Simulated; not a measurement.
Write the native input for the program that does the following.

```
Task                : phonons
Functional          : PBE
Potentials or basis : built-in PAW
Cutoff              : 420 eV (not typed: the program's choice for these potentials)
k mesh              : 7 × 7 × 7
Occupations         : fermi-dirac, width 0.05 eV
Spin                : no spin polarisation
```

Crystal: PtRh.

```
Rh Pt
1.0
     0.00000    2.43486    2.43486
     2.43486    0.00000    2.43486
     2.43486    2.43486    0.00000
Rh Pt
1 1
Direct
  0.50000 0.50000 0.50000
  0.00000 0.00000 0.00000
```

The cell was built by a generator and needn't be a form met in nature.

One way to write it, as run:

input.yaml

```yaml
crystal:
  lattice:
    - [0.0, 2.43485544, 2.43485544]
    - [2.43485544, 0.0, 2.43485544]
    - [2.43485544, 2.43485544, 0.0]
  atoms:
    - { symbol: Rh, position: [0.5, 0.5, 0.5] }
    - { symbol: Pt, position: [0.0, 0.0, 0.0] }
hamiltonian:
  xc: pbe
  pseudopotentials: { kind: paw }
kpoints:
  mp_grid: { grid: [7, 7, 7] }
scf:
  occupations: { method: fermi_dirac, width: 0.05 }
phonons:
  method: dfpt
```

Potentials or basis: built-in PAW.

The run is started by

```bash
$ dft run input.yaml --threads 2 --pin off --max-ram 5632MiB --backend cpu --events-out ev --progress --plain --runs-dir out
```

Results of the run:

The band gap on the k mesh is none (metal or under the smearing width). The highest phonon frequency at Γ is 279 cm⁻¹.

Wall time 2.5 s on 2 threads of Intel(R) Xeon(R) 6975P-C (Granite Rapids), on a shared host, peak memory 0.43 GiB.
